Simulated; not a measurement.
## Two states of MnAs

```
Mn As
1.0
     5.19406    2.59703    2.59703
     2.59703    5.19406    2.59703
     2.59703    2.59703    5.19406
Mn As
2 2
Direct
  0.00000 0.00000 0.00000
  0.50000 0.50000 0.50000
  0.25000 0.25000 0.25000
  0.75000 0.75000 0.75000
```

Single point with PBE, with U_eff = 2.57 eV on Mn d (all-electron-ortho-atomic projectors). Cutoff 420 eV, PAW datasets, 6×6×6 Γ-centred k mesh, fermi-dirac filling (width 0.0653 eV).

State A: Mn1 up, Mn2 down (collinear spin). State B: Mn1 up, Mn2 up (collinear spin).

Compare the two self-consistent states.

State B is lower by 184.9 meV an atom at zero smearing; in free energy at this smearing B lies -182.0 meV an atom from A.

| state | free energy (meV/atom) | largest moment in a small sphere (μB) | net moment (μB/cell) | gap on mesh (eV) | pressure (GPa) | largest force (eV/Å) |
| --- | --- | --- | --- | --- | --- | --- |
| A | 182.0 | 3.90 | 0.00 | metal | 6.5 | 0.00 |
| B | 0.0 | 4.02 | 8.02 | metal | 6.5 | 0.00 |

Origin: a known structure type with other elements, at an estimated volume, so it need not be a known compound. Caveats: the k mesh is coarse if the cell is a metal.

Time and hardware: of two timed runs behind this (inputs of 4 atoms), the shorter needed 54 s of wall time and the longer 60 s, on one thread (processor not recorded). The program was a development build.
